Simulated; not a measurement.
A crystal relaxed with r2SCAN has space group P-43m (No. 215) and a = 5.780 Å.

```csv
atom,site,x,y,z
Al,3d,0.5000,0.0000,0.0000
Xx,4e,0.7605,0.2395,0.2395
In,1b,0.5000,0.5000,0.5000
```

With r2SCAN the gap is 1.88 eV and direct, at Γ. The HSE06 gap is direct at Γ: 2.18 eV. Meshes: r2SCAN 4×4×4, HSE06 4×4×4. r2SCAN's ε∞ is 9.0 in all directions.

Question: Which element is Xx?
A. P
B. N
C. As
D. Sb

Answer: C. Xx is As: an ordered 8-atom cell of Al₃InAs₄ on the zincblende lattice (P-43m). Al is surrounded by 4 As at 2.47 Å; As is surrounded by 3 Al at 2.47 Å and 1 In at 2.61 Å; In is surrounded by 4 As at 2.61 Å.

The calculation is spin-unpolarised, and the structure need not be a phase that has been made.

Spin-orbit coupling is left out, which matters wherever the heavy atoms make up the band edges.

The meshes of the hybrids are coarse, so their gaps aren't converged to the digits shown.

Cost: 7 timed runs behind this (inputs of 8 atoms) took 6.4 s to 2.6 min of wall time each (median 20 s), on 4 threads of Intel Xeon Platinum 8259CL (Skylake/Cascade Lake). The hosts were shared, and the program was a development build.
